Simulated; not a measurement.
# Trial structures of Hf2NbN2: starts and ends

Theory: DFT PBE, scalar-relativistic, plane waves, PAW. All cells share a 420 eV cutoff and Γ-centred k meshes spaced at most about 0.3 Å⁻¹ (about 0.25 or finer for metals, 2π included). No spin polarisation in the final relaxations.

Each guess was relaxed in cell and atoms at zero pressure, within the symmetry of its start. Temperature and zero-point effects are left out. Coordination counts N atoms around Hf and Nb (those within 1.25 times the shortest such distance or 1.15 times the sum of covalent radii, 1.27 where that leaves under three; a plus sign parts nearer from farther groups; the shortest distance is added where it exceeds 1.18 times the sum of covalent radii).

| guess | made from | start group | V start (Å³/atom) | end group | V end (Å³/atom) | coordination at the end | gap on mesh (eV) | E over the lowest end (meV/atom) |
| --- | --- | --- | --- | --- | --- | --- | --- | --- |
| 1 | random cell | Immm | 14.5 | I4/mmm | 15.1 | Hf 4+4, Nb 2 | 0 | 1095 |
| 2 | random cell | P-6m2 | 17.0 | P-6m2 | 14.0 | Hf 3, Nb 6 | 0 | 0 |
| 3 | SmSi2Os2 type | I4/mmm | 14.8 | I4/mmm | 15.0 | Hf 4, Nb 8 from 3.1 Å | 0 | 360 |
| 4 | random cell | P4/mmm | 17.5 | ? | ? | ? | ? | ? |

Guess 4 as it starts:

```xyz
5
Lattice="3.7182 0.0000 0.0000 0.0000 3.7182 0.0000 0.0000 0.0000 6.3170" Properties=species:S:1:pos:R:3 pbc="T T T"
Hf    1.8591    0.0000    0.0000
Hf    0.0000    1.8591    0.0000
Nb    1.8591    1.8591    3.1585
N     1.8591    1.8591    5.4836
N     1.8591    1.8591    0.8334
```

Question: Predict the end of this guess and its energy over the lowest end.

Answer: It ends in space group P4/mmm (No. 123), with a = 3.871 Å, c = 6.455 Å, 19.3 Å³/atom and no gap. It lies 0.85 eV/atom over the lowest end, above guess 3 and below guess 1. Counting N atoms around Hf and Nb, this end has Hf 4, Nb 2 and the lowest (guess 2) has Hf 3, Nb 6.

```cif
data_structure
_symmetry_space_group_name_H-M 'P4/mmm'
_symmetry_Int_Tables_number 123
_cell_length_a 3.8708
_cell_length_b 3.8708
_cell_length_c 6.4545
_cell_angle_alpha 90.000
_cell_angle_beta 90.000
_cell_angle_gamma 90.000
_cell_volume 96.71
loop_
_atom_site_label
_atom_site_type_symbol
_atom_site_symmetry_multiplicity
_atom_site_Wyckoff_symbol
_atom_site_fract_x
_atom_site_fract_y
_atom_site_fract_z
_atom_site_occupancy
Hf1 Hf 2 f 0.50000 0.00000 0.00000 1
Nb1 Nb 1 d 0.50000 0.50000 0.50000 1
N1 N 2 h 0.50000 0.50000 0.80573 1
```

Formation energies are uncorrected and refer to the elements' standard structures at the same level (N₂ as a molecule).

Question: Is the lowest end bound against the elements?

Answer: Yes: its formation energy is −0.79 eV/atom. A negative formation energy is needed for stability but isn't enough: competing phases decide.

These runs have no spin–orbit coupling, which can matter for Hf. A magnetic state wasn't ruled out in cells without spin, among them P-6m2, I4/mmm at 15.0 Å³/atom, P4/mmm, I4/mmm at 15.1 Å³/atom. Cells relaxed within their symmetry can be saddle points. A lower structure may well exist outside this small set. Some structure types and database cells were kept out of the candidates from the start, so a known form may be missing.

Timing: 4 of the runs behind this (PBE cell relaxation; inputs of 5 atoms) took 97 s to 3.6 min of wall time each, on one thread of Intel Xeon at 2.7 GHz. Launch command: `dft run input.yaml --threads 1 --pin off --max-ram 2560MiB --backend cpu --events-out ev --progress --plain --runs-dir out`. The hosts were shared, and the program was a development build.
